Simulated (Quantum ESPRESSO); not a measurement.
# BP (F-43m): from the cell to the phonon bands, part 3 of 4

How does BP (F-43m) vibrate, and is this structure a minimum?

Quantum ESPRESSO 7.5; DFT LDA, scalar-relativistic, plane waves, PseudoDojo norm-conserving pseudopotentials.

So far, highest frequency (cm⁻¹): step 7 (dispersion) 829.

### 10. Sum rules set otherwise: a sum rule for molecules or wires on a crystal

This rule also removes rotations, which suits wires and not a crystal; it is tried to see the harm.

File dynmat.in:

```
 &input
    fildyn='x.dyn1',
    asr='one-dim',
    fileig='dynmat.eig',
    lperm=.true.,
 /
```

Command:

```console
dynmat.x -in dynmat.in > dynmat.out
```

Numbers of over 12 decimals in the logs are rounded to 6 here.

Output:

```text
[banner, memory and clock lines left out]
Program DYNMAT v.7.5

     Reading Dynamical Matrix from file x.dyn1
     ...Force constants read
     ...epsilon and Z* read
asr rotation axis in 1D system=    3
     Acoustic Sum Rule: || Z*(ASR) - Z*(orig)|| =    9.098154E-01
     Acoustic Sum Rule: ||dyn(ASR) - dyn(orig)||=    8.179437E-01
     A direction for q was not specified:TO-LO splitting will be absent

     Polarizability (A^3 units)
     multiply by 0.268834 for Clausius-Mossotti correction
        14.665007    0.000000   -0.000000
         0.000000   14.665007    0.000000
        -0.000000    0.000000   14.665007

     IR activities are in (D/A)^2/amu units

# mode   [cm-1]    [THz]      IR
    1     -0.00   -0.0000    0.0000
    2     -0.00   -0.0000    0.0000
    3      0.00    0.0000    0.0000
    4      0.00    0.0000    0.0000
    5    821.16   24.6179    1.1916
    6    821.16   24.6179    1.1916

Electronic dielectric permittivity tensor (relative, adimensional)
         9.159297    0.000000   -0.000000
         0.000000    9.159297    0.000000
        -0.000000    0.000000    9.159297

 ... with zone-center polar mode contributions
         9.242732   -0.083435    0.000000
        -0.083435    9.242732   -0.000000
         0.000000   -0.000000    9.326166
```

Wall time 0.47 s (1 thread of Arm Neoverse V2, shared host).

The run ended normally, but on settings that are not sound.

The fault: a sum rule for molecules or wires on a crystal; 1 optical mode is projected out to zero frequency, as if it were a rotation.

For a crystal the rule has to be 'simple' or 'crystal'.

Zone-centre frequencies as printed; negative means imaginary. Modes:

| mode | frequency (cm⁻¹) |
| --- | --- |
| 1 | 0 |
| 2 | 0 |
| 3 | 0 |
| 4 | 0 |
| 5 | 821.2 |
| 6 | 821.2 |

### 11. Sum rules set otherwise (asr crystal)

The rule can be imposed in more than one way; the choices should agree where the raw error is small.

File dynmat.in:

```
 &input
    fildyn='x.dyn1',
    asr='crystal',
    fileig='dynmat.eig',
    lperm=.true.,
 /
```

Command:

```console
dynmat.x -in dynmat.in > dynmat.out
```

Output:

```text
[banner, memory and clock lines left out]
Program DYNMAT v.7.5

     Reading Dynamical Matrix from file x.dyn1
     ...Force constants read
     ...epsilon and Z* read
     Acoustic Sum Rule: || Z*(ASR) - Z*(orig)|| =    4.462825E-03
     Acoustic Sum Rule: ||dyn(ASR) - dyn(orig)||=    1.846463E-06
     A direction for q was not specified:TO-LO splitting will be absent

     Polarizability (A^3 units)
     multiply by 0.268834 for Clausius-Mossotti correction
        14.665007    0.000000   -0.000000
         0.000000   14.665007    0.000000
        -0.000000    0.000000   14.665007

     IR activities are in (D/A)^2/amu units

# mode   [cm-1]    [THz]      IR
    1     -0.00   -0.0000    0.0000
    2      0.00    0.0000    0.0000
    3      0.00    0.0000    0.0000
    4    821.16   24.6179    1.1916
    5    821.16   24.6179    1.1916
    6    821.16   24.6179    1.1916

Electronic dielectric permittivity tensor (relative, adimensional)
         9.159297    0.000000   -0.000000
         0.000000    9.159297    0.000000
        -0.000000    0.000000    9.159297

 ... with zone-center polar mode contributions
         9.326166    0.000000    0.000000
         0.000000    9.326166   -0.000000
         0.000000   -0.000000    9.326166
```

Wall time 0.47 s (1 thread).

Zone-centre frequencies as printed; negative means imaginary. Modes:

| mode | frequency (cm⁻¹) |
| --- | --- |
| 1 | 0 |
| 2 | 0 |
| 3 | 0 |
| 4 | 821.2 |
| 5 | 821.2 |
| 6 | 821.2 |

Against the first rule no mode moves by more than 0.1 cm⁻¹.

### 12. The LO-TO splitting (1 0 0)

A longitudinal polar mode sets up a macroscopic field that stiffens it; the term hangs on the direction from which q goes to zero.

File dynmat.in:

```
 &input
    fildyn='x.dyn1',
    asr='simple',
    fileig='dynmat.eig',
    q(1)=1.0,
    q(2)=0.0,
    q(3)=0.0,
 /
```

Command:

```console
dynmat.x -in dynmat.in > dynmat.out
```

Output:

```text
[banner, memory and clock lines left out]
Program DYNMAT v.7.5

     Reading Dynamical Matrix from file x.dyn1
     ...Force constants read
     ...epsilon and Z* read

     Polarizability (A^3 units)
     multiply by 0.268834 for Clausius-Mossotti correction
        14.665007    0.000000   -0.000000
         0.000000   14.665007    0.000000
        -0.000000    0.000000   14.665007

     IR activities are in (D/A)^2/amu units

# mode   [cm-1]    [THz]      IR
    1     -0.00   -0.0000    0.0000
    2     -0.00   -0.0000    0.0000
    3      0.00    0.0000    0.0000
    4    821.16   24.6179    1.1916
    5    821.16   24.6179    1.1916
    6    828.61   24.8411    1.1916
```

It took 0.47 s on 1 thread.

Read from the output:

```
highest mode moved by the LO-TO term : 828.6 cm⁻¹
```

Zone-centre frequencies as printed; negative means imaginary. Modes:

| mode | frequency (cm⁻¹) |
| --- | --- |
| 1 | 0 |
| 2 | 0 |
| 3 | 0 |
| 4 | 821.2 |
| 5 | 821.2 |
| 6 | 828.6 |

The field moves one mode, from 821 to 829 cm⁻¹; the others stay.

### 13. The dispersion under another sum rule (asr crystal)

The sum rule corrects the force constants themselves, so it can shift branches at any wavevector, low ones most.

File matdyn.in:

```
 &input
    asr='crystal',
    flfrc='x.fc',
    flfrq='x.freq',
    flvec='x.modes',
    q_in_band_form=.true.,
    q_in_cryst_coord=.true.,
 /
8
  0.0000000   0.0000000   0.0000000   8  ! GAMMA
  0.0000000   0.5000000   0.5000000   8  ! X
  0.0000000   0.6250000   0.3750000   1  ! U
 -0.3750000   0.3750000   0.0000000   8  ! K
  0.0000000   0.0000000   0.0000000   8  ! GAMMA
  0.0000000   0.5000000   0.0000000   8  ! L
 -0.2500000   0.5000000   0.2500000   8  ! W
  0.0000000   0.5000000   0.5000000   1  ! X
```

Command:

```console
matdyn.x -in matdyn.in > matdyn.out
```

Output:

```text
[banner, memory and clock lines left out]
Program MATDYN v.7.5

 mass for atomic type   1 not given; uses mass from file x.fc
 mass for atomic type   2 not given; uses mass from file x.fc
 Norm of the difference between old and new effective charges:    6.6e-19

 Norm of the difference between old and new force-constants:   2.30808e-07
```

Wall time 0.48 s (1 thread).

At the labelled points the branches move by no more than 0.2 cm⁻¹.

### 14. Self-consistent run for the response, volume × 0.97

Bonds stiffen under compression, so frequencies follow the volume; the atoms are not relaxed anew.

File scf.in:

```
 &control
    calculation='scf',
    prefix='x',
    outdir='./tmp',
    pseudo_dir='./pseudo',
    tprnfor=.true.,
    tstress=.true.,
 /
 &system
    ibrav=0,
    nat=2,
    ntyp=2,
    ecutwfc=84.0,
    occupations='fixed',
    nbnd=6,
 /
 &electrons
    conv_thr=1.0d-12,
    mixing_beta=0.7,
    electron_maxstep=100,
 /
ATOMIC_SPECIES
 B      10.8100  B.upf
 P      30.9738  P.upf
CELL_PARAMETERS angstrom
    -2.220889974    0.000000000    2.220889974
     0.000000000    2.220889974    2.220889974
    -2.220889974    2.220889974    0.000000000
ATOMIC_POSITIONS crystal
 B      0.000000000   0.000000000   0.000000000
 P      0.250000000   0.250000000   0.250000000
K_POINTS automatic
 12 12 12 0 0 0
```

Command:

```console
OMP_NUM_THREADS=1 mpirun -n 4 pw.x -nk 4 -in scf.in > scf.out
```

Output:

```text
[banners, grids, parts of the stress and lines that vanish by symmetry left out]
[banner, memory and clock lines left out]
Program PWSCF v.7.5

[...]
kinetic-energy cutoff     =      84.0000  Ry
     charge density cutoff     =     336.0000  Ry
     scf convergence threshold =      1.0E-12
[...]
Exchange-correlation= SLA  PW   NOGX NOGC
                           (   1   4   0   0   0   0   0)
[...]
24 Sym. Ops. (no inversion) found
[...]
number of k points=    72
[...]
End of self-consistent calculation
[...]
highest occupied, lowest unoccupied level (ev):     9.9076   11.0274
!    total energy              =     -19.89128533 Ry
[...]
convergence has been achieved in  10 iterations
[...]
atom    1 type  1   force =     0.00000000    0.00000000   -0.00000000
     atom    2 type  2   force =    -0.00000000   -0.00000000    0.00000000
     Total force =     0.000000     Total SCF correction =     0.000000
[...]
total   stress  (Ry/bohr**3)                   (kbar)     P=       56.23
[...]
XML data file, charge density, pseudopotentials, collected wavefunctions
```

Run time: 4.4 s. Hardware: 4 MPI ranks.

This step gave:

| Property | Result |
| --- | --- |
| volume per atom | 10.95 Å³ |
| pressure | 5.623 GPa |
| gap on the k-mesh | 1.120 eV |

### 15. Zone-centre response, volume × 0.97

File ph.in:

```
phonons
 &inputph
    prefix='x',
    outdir='./tmp',
    fildyn='s.dyn',
    tr2_ph=1.0d-18,
    epsil=.true.,
 /
0.000000000000 0.000000000000 0.000000000000
```

Command:

```console
OMP_NUM_THREADS=1 mpirun -n 4 ph.x -nk 4 -in ph.in > ph.out
```

Output:

```text
[banners, grids, parts of the stress and lines that vanish by symmetry left out]
[banner, memory and clock lines left out]
Program PHONON v.7.5

     ./tmp/x.save/

     IMPORTANT: XC functional enforced from input :
     Exchange-correlation= PW
                           (   1   4   0   0   0   0   0)
     Any further DFT definition will be discarded
     Please, verify this is what you really want

     G-vector sticks info

     Reading collected, re-writing distributed wavefunctions in ./tmp/

     Number and degeneracy of irreps per q-point
       N         xq(1)         xq(2)         xq(3)   N irreps
       1   0.000000000   0.000000000   0.000000000       2
        3   3

     Calculation of q =    0.0000000   0.0000000   0.0000000

     phonons

     bravais-lattice index     =            0
     lattice parameter (alat)  =       5.9353  a.u.
     unit-cell volume          =     147.8454 (a.u.)^3
     number of atoms/cell      =            2
     number of atomic types    =            2
     kinetic-energy cut-off    =      84.0000  Ry
     charge density cut-off    =     336.0000  Ry
     convergence threshold     =      1.0E-18
     beta                      =       0.7000
     number of iterations used =            4
     Exchange-correlation= PW
                           (   1   4   0   0   0   0   0)

     celldm(1)=    5.93528  celldm(2)=    0.00000  celldm(3)=    0.00000
     celldm(4)=    0.00000  celldm(5)=    0.00000  celldm(6)=    0.00000

     crystal axes: (cart. coord. in units of alat)
               a(1) = ( -0.7071  0.0000  0.7071 )
               a(2) = (  0.0000  0.7071  0.7071 )
               a(3) = ( -0.7071  0.7071  0.0000 )

     reciprocal axes: (cart. coord. in units 2 pi/alat)
               b(1) = ( -0.7071 -0.7071  0.7071 )
               b(2) = (  0.7071  0.7071  0.7071 )
               b(3) = ( -0.7071  0.7071 -0.7071 )

     Atoms inside the unit cell:

     Cartesian axes

     site n.  atom      mass           positions (alat units)
        1  B      10.8100   tau(    1) = (    0.00000    0.00000    0.00000  )
        2  P      30.9738   tau(    2) = (   -0.35355    0.35355    0.35355  )

     Computing dynamical matrix for
                    q = (   0.0000000   0.0000000   0.0000000 )

     25 Sym.Ops. (with q -> -q+G )

     G cutoff =  299.8205  (  15353 G-vectors)     FFT grid: ( 36, 36, 36)
     number of k points=    72
                       cart. coord. in units 2pi/alat
        k(    1) = (   0.0000000   0.0000000   0.0000000), wk =   0.0011574
        k(    2) = (  -0.0589256   0.0589256  -0.0589256), wk =   0.0092593
        k(    3) = (  -0.1178511   0.1178511  -0.1178511), wk =   0.0092593
        [... further k-points left out ...]

     PseudoPot. # 1 for B  read from file:
     ./pseudo/B.upf
     Pseudo is Norm-conserving + core correction, Zval =  3.0
     Using radial grid of 1498 points,  4 beta functions with:
                l(1) =   0
                l(2) =   0
                l(3) =   1
                l(4) =   1

     PseudoPot. # 2 for P  read from file:
     ./pseudo/P.upf
     Pseudo is Norm-conserving + core correction, Zval =  5.0
     Using radial grid of 1298 points,  6 beta functions with:
                l(1) =   0
                l(2) =   0
                l(3) =   1
                l(4) =   1
                l(5) =   2
                l(6) =   2

     Mode symmetry, T_d (-43m)  point group:

     Electric field:
     Dielectric constant
     Born effective charges as d Force / d E

     Atomic displacements:
     There are    2 irreducible representations

     Representation     1      3 modes -  To be done

     Representation     2      3 modes -  To be done

     Alpha used in Ewald sum =   2.8000

     Electric Fields Calculation

      iter #   1   av.it.:   6.8
      thresh= 1.000E-02 alpha_mix =  0.700 |ddv_scf|^2 =  1.124E-07

      iter #   2   av.it.:  11.7
      thresh= 3.353E-05 alpha_mix =  0.700 |ddv_scf|^2 =  1.939E-09

      iter #   3   av.it.:  11.8
      thresh= 4.404E-06 alpha_mix =  0.700 |ddv_scf|^2 =  4.463E-11

      iter #   4   av.it.:  11.9
      thresh= 6.680E-07 alpha_mix =  0.700 |ddv_scf|^2 =  2.348E-13

      iter #   5   av.it.:  11.4
      thresh= 4.845E-08 alpha_mix =  0.700 |ddv_scf|^2 =  1.062E-14

      iter #   6   av.it.:  11.3
      thresh= 1.030E-08 alpha_mix =  0.700 |ddv_scf|^2 =  4.301E-17

      iter #   7   av.it.:  11.5
      thresh= 6.558E-10 alpha_mix =  0.700 |ddv_scf|^2 =  9.810E-19

     End of electric fields calculation

          Dielectric constant in cartesian axis

          (       9.148097306      -0.000000000       0.000000000 )
          (      -0.000000000       9.148097306      -0.000000000 )
          (      -0.000000000       0.000000000       9.148097306 )

          Effective charges (d Force / dE) in cartesian axis without acoustic sum rule applied (asr)

           atom    1  B     Mean Z*:       -0.74370
      Ex  (       -0.74370       -0.00000        0.00000 )
      Ey  (       -0.00000       -0.74370       -0.00000 )
      Ez  (        0.00000       -0.00000       -0.74370 )
           atom    2  P     Mean Z*:        0.73995
      Ex  (        0.73995        0.00000       -0.00000 )
      Ey  (       -0.00000        0.73995        0.00000 )
      Ez  (       -0.00000        0.00000        0.73995 )

          Effective charges Sum: Mean:       -0.00375
             -0.00375       -0.00000        0.00000
             -0.00000       -0.00375        0.00000
              0.00000        0.00000       -0.00375

          Effective charges (d Force / dE) in cartesian axis with asr applied:
           atom    1  B     Mean Z*:       -0.74182
      E*x (       -0.74182       -0.00000        0.00000 )
      E*y (        0.00000       -0.74182       -0.00000 )
      E*z (        0.00000       -0.00000       -0.74182 )
           atom    2  P     Mean Z*:        0.74182
      E*x (        0.74182        0.00000       -0.00000 )
      E*y (       -0.00000        0.74182        0.00000 )
      E*z (       -0.00000        0.00000        0.74182 )

     Representation #   1 modes #   1   2   3

     Self-consistent Calculation

      iter #   1   av.it.:   6.7
      thresh= 1.000E-02 alpha_mix =  0.700 |ddv_scf|^2 =  4.053E-08

      iter #   2   av.it.:  11.8
      thresh= 2.013E-05 alpha_mix =  0.700 |ddv_scf|^2 =  9.201E-10

      iter #   3   av.it.:  11.7
      thresh= 3.033E-06 alpha_mix =  0.700 |ddv_scf|^2 =  6.019E-11

      iter #   4   av.it.:  11.4
      thresh= 7.758E-07 alpha_mix =  0.700 |ddv_scf|^2 =  1.426E-13

      iter #   5   av.it.:  11.6
      thresh= 3.776E-08 alpha_mix =  0.700 |ddv_scf|^2 =  5.407E-15

      iter #   6   av.it.:  12.0
      thresh= 7.353E-09 alpha_mix =  0.700 |ddv_scf|^2 =  1.460E-17

      iter #   7   av.it.:  11.9
      thresh= 3.821E-10 alpha_mix =  0.700 |ddv_scf|^2 =  5.837E-19

     End of self-consistent calculation

     Convergence has been achieved

     Representation #   2 modes #   4   5   6

     Self-consistent Calculation

      iter #   1   av.it.:   6.9
      thresh= 1.000E-02 alpha_mix =  0.700 |ddv_scf|^2 =  4.329E-08

      iter #   2   av.it.:  12.0
      thresh= 2.081E-05 alpha_mix =  0.700 |ddv_scf|^2 =  1.702E-10

      iter #   3   av.it.:  11.9
      thresh= 1.305E-06 alpha_mix =  0.700 |ddv_scf|^2 =  1.015E-11

      iter #   4   av.it.:  12.0
      thresh= 3.186E-07 alpha_mix =  0.700 |ddv_scf|^2 =  5.999E-14

      iter #   5   av.it.:  12.0
      thresh= 2.449E-08 alpha_mix =  0.700 |ddv_scf|^2 =  1.632E-15

      iter #   6   av.it.:  12.1
      thresh= 4.040E-09 alpha_mix =  0.700 |ddv_scf|^2 =  6.789E-18

      iter #   7   av.it.:  11.8
      thresh= 2.606E-10 alpha_mix =  0.700 |ddv_scf|^2 =  2.594E-19

     End of self-consistent calculation

     Convergence has been achieved

     Number of q in the star =    1
     List of q in the star:
          1   0.000000000   0.000000000   0.000000000

          Dielectric constant in cartesian axis

          (       9.148097306      -0.000000000       0.000000000 )
          (      -0.000000000       9.148097306      -0.000000000 )
          (      -0.000000000       0.000000000       9.148097306 )

          Effective charges (d Force / dE) in cartesian axis without acoustic sum rule applied (asr)

           atom    1  B     Mean Z*:       -0.74370
      Ex  (       -0.74370       -0.00000        0.00000 )
      Ey  (       -0.00000       -0.74370       -0.00000 )
      Ez  (        0.00000       -0.00000       -0.74370 )
           atom    2  P     Mean Z*:        0.73995
      Ex  (        0.73995        0.00000       -0.00000 )
      Ey  (       -0.00000        0.73995        0.00000 )
      Ez  (       -0.00000        0.00000        0.73995 )

          Effective charges Sum: Mean:       -0.00375
             -0.00375       -0.00000        0.00000
             -0.00000       -0.00375        0.00000
              0.00000        0.00000       -0.00375

          Effective charges (d Force / dE) in cartesian axis with asr applied:
           atom    1  B     Mean Z*:       -0.74182
      E*x (       -0.74182       -0.00000        0.00000 )
      E*y (        0.00000       -0.74182       -0.00000 )
      E*z (        0.00000       -0.00000       -0.74182 )
           atom    2  P     Mean Z*:        0.74182
      E*x (        0.74182        0.00000       -0.00000 )
      E*y (       -0.00000        0.74182        0.00000 )
      E*z (       -0.00000        0.00000        0.74182 )

     Diagonalizing the dynamical matrix

     q = (    0.000000000   0.000000000   0.000000000 )

 **************************************************************************
     freq (    1) =      -0.021196 [THz] =      -0.707027 [cm-1]
     freq (    2) =      -0.021196 [THz] =      -0.707027 [cm-1]
     freq (    3) =      -0.021196 [THz] =      -0.707027 [cm-1]
     freq (    4) =      25.376468 [THz] =     846.467870 [cm-1]
     freq (    5) =      25.376468 [THz] =     846.467870 [cm-1]
     freq (    6) =      25.376468 [THz] =     846.467870 [cm-1]
 **************************************************************************

     Mode symmetry, T_d (-43m)  point group:

     freq (   1-   3) =         -0.7  [cm-1]   --> T_2  G_15 P_4   I+R
     freq (   4-   6) =        846.5  [cm-1]   --> T_2  G_15 P_4   I+R
```

Run time: 48 s. Hardware: 4 MPI ranks; 3.2 min of CPU time.

Numbers from this step:

* miss of the charge sum rule: 0.003750 e
* largest acoustic frequency at the zone centre before the sum rule: -0.71 cm⁻¹
* highest optical zone-centre mode (no LO-TO term): 846.5 cm⁻¹
* lowest optical zone-centre mode: 846.5 cm⁻¹
* mean high-frequency dielectric constant: 9.148
* largest Born charge in size (third of the trace): 0.7437 e

Born charge (rows field, columns displacement), before the sum rule (e), principal values of the symmetric part by kind of site:

| atom | atoms with these values | low | middle | high | mean |
| --- | --- | --- | --- | --- | --- |
| B1 | 1 | -0.7437 | -0.7437 | -0.7437 | -0.7437 |
| P2 | 1 | 0.7400 | 0.7400 | 0.7400 | 0.7400 |

In full for B1:

```
-0.7437  0.0000  0.0000
 0.0000 -0.7437  0.0000
 0.0000  0.0000 -0.7437
```

High-frequency dielectric tensor:

```
9.15 0.00 0.00
0.00 9.15 0.00
0.00 0.00 9.15
```

The highest optical mode without the LO-TO term lies at 846.5 cm⁻¹.

(Part 3 of 4 ends here.)

[Host names and launcher messages were left out of these logs when they were recorded.]

[Logs are printed without paths, hosts, clocks, repeated set-up lines and the standing remarks that a program may print on its own settings, such as how far it seeks lower states.]

[Hosts, paths, dates, database ids (printed as entryN), source tags and the programs' standing remarks are cut or masked in the printed files.]
